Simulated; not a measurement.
Input

```yaml
crystal:
  lattice:
    - [2.5140960172, 0.0, 0.0]
    - [0.0, 2.5140960172, 0.0]
    - [0.0, 0.0, 2.5140960172]
  atoms:
    - { symbol: Pd, position: [0.0, 0.0, 0.0] }
hamiltonian:
  xc: lda
  pseudopotentials:
    kind: paw
    paw:
      Pd: "pseudopotentials/Pd.paw"
basis:
  ecutwfc: 420
  fft_grid_basis: typed
kpoints:
  mp_grid: { grid: [12, 12, 12], shift: [0, 0, 0] }
magnetization:
  spin_polarized: false
scf:
  occupations: { method: fermi_dirac, width: 0.1 }
relax:
  max_steps: 60
  f_tol: 0.01
  cell: {}
```

Output

```
Warning: the record states the generating functional pbe (its physics header spells it `PBE`), which answers neither for hamiltonian.xc's functional nor for the lda family's — results may be inconsistent (PPs are generated against a specific XC)
Engine: dft, x86_64-unknown-linux-gnu
Pseudopotentials: kind: paw
Pseudopotential: Pd, paw, valence charge 18, recommended cutoff 420 eV (normal) 
Functional definition: SPW92
  exchange = slater_x
  correlation = pw_c
Crystal: 1 atoms, lattice volume = 15.891 Å³
Basis set: ecut = 420 eV, 305 PW (Γ)
Bands: 13, of which v1, the nominal top of the filled ones, is band 9 counted from 1 (8 counted from 0)
Symmetry: 48 space group operations
Space group: Pm-3m (ITA 221), of the structure as read, at distance tolerance 2.5e-5 Å
k-points: 84 of 1728
Non-local potential: Pd, projectors of the file, l = 0: 2, l = 1: 2, l = 2: 2, l = 3: 1
PAW form: soft (Blöchl's): semilocal exchange-correlation on the pseudo side does not see the compensation charge
PAW frozen core: Pd, regenerated for the run's functional, and the local potential with it (the file was generated under x = pbe(κ = 0.804, μ = 0.2195149727645171), c = pbe(β = 0.06672455060314922))
PAW one-centre angular grid: Pd, 590 points (default); XC on 64 Gauss nodes
Initial density: superposition of atomic densities (neutral atoms: chi_scale 0, normalization atom), corrected by the library's trained network
Initial wavefunctions: pseudopotential atomic-orbital guess
Functional: x = slater, c = lda
SCF iter   1: F=—  HF=-6843.996088 eV  |F-HF|=—  |Δ(HF+E_count)|=         —  Δρ=1.30e-2  dr2=2.36e-2  ethr=1.77e-3  ⟨swp⟩=5.0  Hψ=6204  notcnv=0
SCF iter   2: F=—  HF=-6843.989812 eV  |F-HF|=—  |Δ(HF+E_count)|=   6.28e-3  Δρ=3.38e-3  dr2=1.13e-3  ethr=1.31e-4  ⟨swp⟩=1.2  Hψ=1790  notcnv=0
SCF iter   3: F=—  HF=-6843.989478 eV  |F-HF|=—  |Δ(HF+E_count)|=   3.34e-4  Δρ=9.00e-4  dr2=3.18e-5  ethr=6.27e-6  ⟨swp⟩=2.1  Hψ=1406  notcnv=0
SCF iter   4: F=—  HF=-6843.989484 eV  |F-HF|=—  |Δ(HF+E_count)|=   5.94e-6  Δρ=9.99e-5  dr2=6.16e-7  ethr=1.77e-7  ⟨swp⟩=3.0  Hψ=2099  notcnv=0
iter 5 did not close the SCF: its close was put off for the readings that it lacked (scf_convergence_deferred on its scf_iter line)
SCF iter   5: F=-6843.989485 eV  HF=-6843.989485 eV  |F-HF|=5.05e-9  |Δ(HF+E_count)|=   6.62e-7  Δρ=9.62e-6  dr2=5.50e-9  ethr=3.42e-9  ⟨swp⟩=2.0  Hψ=1737  notcnv=0
SCF iter   6: F=-6843.989485 eV  HF=-6843.989485 eV  |F-HF|=4.73e-11  |Δ(HF+E_count)|=   3.59e-9  Δρ=7.63e-7  dr2=6.57e-11  ethr=3.05e-11  ⟨swp⟩=1.9  Hψ=3353  notcnv=0
SCF 1 converged in 6 iterations: F = -6843.989485 eV  dr2 = 6.57e-11
relax step   1: F+E_penalty+E_count = -6843.98948460 eV  Δ(F+E_penalty+E_count) = +0.000e0 eV  max|allowed force component| = 0.000e0 eV/Å  Δτ_max = 0.0000 Å  P = +5.399 GPa  Ω = 15.891 Å³  (6 SCF iters, dr2 threshold 1.00e-7 eV, accepted)
...
SCF iter   2: F=—  HF=-6843.997318 eV  |F-HF|=—  |Δ(HF+E_count)|=   1.53e-7  Δρ=5.29e-5  dr2=2.07e-7  ethr=3.80e-9  ⟨swp⟩=2.0  Hψ=1446  notcnv=0
SCF iter   3: F=—  HF=-6843.997318 eV  |F-HF|=—  |Δ(HF+E_count)|=   4.36e-8  Δρ=1.84e-5  dr2=3.88e-8  ethr=1.15e-9  ⟨swp⟩=2.3  Hψ=1625  notcnv=0
SCF iter   4: F=-6843.997318 eV  HF=-6843.997318 eV  |F-HF|=2.08e-9  |Δ(HF+E_count)|=   7.46e-9  Δρ=6.80e-6  dr2=4.53e-9  ethr=1.06e-10  ⟨swp⟩=3.4  Hψ=2998  notcnv=0
SCF 4 converged in 4 iterations: F = -6843.997318 eV  dr2 = 4.53e-9
relax step   4: F+E_penalty+E_count = -6843.99731792 eV  Δ(F+E_penalty+E_count) = -4.138e-6 eV  max|allowed force component| = 0.000e0 eV/Å  Δτ_max = 0.0000 Å  P = +0.002 GPa  Ω = 16.376 Å³  energy of the carried Pulay correction = -9.958e-5 eV  (4 SCF iters, dr2 threshold 1.91e-8 eV, accepted)
Initial wavefunctions: pseudopotential atomic-orbital guess (no wavefunctions were taken with the density)
iter 1 solved again at ethr=1.51e-8 eV; its pass at ethr=3.10e-3 eV (dr2=2.72e-6 eV) is discarded
SCF iter   1: F=—  HF=-6843.997406 eV  |F-HF|=—  |Δ(HF+E_count)|=         —  Δρ=1.90e-4  dr2=1.29e-7  ethr=1.51e-8  ⟨swp⟩=2.9  Hψ=8882  notcnv=0
SCF iter   2: F=—  HF=-6843.997408 eV  |F-HF|=—  |Δ(HF+E_count)|=   1.39e-6  Δρ=9.51e-5  dr2=3.28e-8  ethr=7.19e-10  ⟨swp⟩=1.0  Hψ=1093  notcnv=0
SCF iter   3: F=—  HF=-6843.997409 eV  |F-HF|=—  |Δ(HF+E_count)|=   8.68e-7  Δρ=1.21e-5  dr2=1.92e-8  ethr=1.82e-10  ⟨swp⟩=2.3  Hψ=1515  notcnv=0
SCF iter   4: F=-6843.997409 eV  HF=-6843.997409 eV  |F-HF|=0.00e0  |Δ(HF+E_count)|=   3.06e-9  Δρ=2.97e-7  dr2=2.89e-12  ethr=1.00e-12  ⟨swp⟩=4.6  Hψ=5325  notcnv=0
SCF 5 converged in 4 iterations: F = -6843.997409 eV  dr2 = 2.89e-12
relax step   5: F+E_penalty+E_count = -6843.99740860 eV  Δ(F+E_penalty+E_count) = -9.069e-5 eV  max|allowed force component| = 0.000e0 eV/Å  Δτ_max = 0.0000 Å  P = +0.002 GPa  Ω = 16.376 Å³  stress off target by 1.99e-3 GPa  SCF on the basis re-selected at this cell (its energy is not comparable with the rows above)  (4 SCF iters)
basis re-selected at this cell: Δ(F+E_penalty+E_count) = -9.069e-5 eV, ΔP = +0.000 GPa vs the last step (what re-selecting the basis moved, of the pressure what is left beyond the Pulay correction that the steps carried, after the strain that the cell walked since its last selection, with what the two solves' SCF thresholds leave and, on support functions, any second-order correction that the steps lacked; it is no measure of the basis error at this ecutwfc). This SCF's stress stands 1.99e-3 GPa from its target on what of the cell is left free (relax.cell.stress_tol is 5.00e-2 GPa) and its largest allowed force component is 0.00e0 eV/Å (relax.f_tol is 1.00e-2 eV/Å): within both
SCF converged after 4 iterations
Free energy (F): -6843.997409 eV
Harris-Foulkes:  -6843.997409 eV  (|F-HF|=0.00e0)
Internal energy: -6843.953314 eV  (E = F + TS)
E sigma→0 (E₀):  -6843.975361 eV
Entropy (-TS):   -0.044095 eV (-44.095 meV/atom)
Fermi energy:    17.061009 eV
--- Per-component energies (eV) ---
  E_band       = -185.267711
  E_kinetic    = 515.035415
  E_local      = -1992.004344  (includes V_loc(G=0)·N_el)
  E_nonlocal   = 223.376743
  E_hartree    = 806.195383
  E_xc         = -167.479850
  E_vxc        = -211.067236  (∫ρ·V_xc dr)
  E_paw        = -3623.410887  (= ΣΔE_a)
  E_vpaw       = -332.999187  (= ΣTr[D̂ρ^β])
  E_aug_tail   = 0.000198  (compensation charges beyond the density's cutoff)
  E_ewald      = -2606.346706
  E_core_change = 0.680734  (= ΣΔE_core)
  E_smearing   = -0.044095  (= −TS)
  E_closure    = -0.000000  (closes the sum)
  Σ components = -6843.997409   (vs F -6843.997409, Δ=0.00e0)
--- Forces (eV/Å), atoms counted from 1 ---
  atom   1  Pd    -0.00000000     0.00000000     0.00000000
  max |Σ_I F_I| component: 6.57e-32 eV/Å
--- Stress (GPa, compression-positive) ---
        0.001991      -0.000000       0.000000
       -0.000000       0.001991       0.000000
        0.000000       0.000000       0.001991
  P = ⅓ Tr σ = 0.0020 GPa (0.020 kbar)
--- Relaxed structure (4 steps of the walk, 4 accepted, 1 SCFs on fresh bases) ---
  F+E_penalty+E_count = -6843.99740860 eV   max|allowed force component| = 0.000e0 eV/Å   (the final SCF, on the basis selected at the relaxed cell)
  cell:  # Å, volume = 16.3764 Å³
    - [2.5394490273287547, 1.2839532962581572e-34, 0.0]
    - [1.2839532962581572e-34, 2.5394490273287547, 0.0]
    - [0.0, 0.0, 2.5394490273287547]
  atoms:
    - { symbol: Pd, position: [0.0, 0.0, 0.0] }
```

The run behind this took 1.4 s of wall time on 2 threads (processor not recorded). The program was a development build.
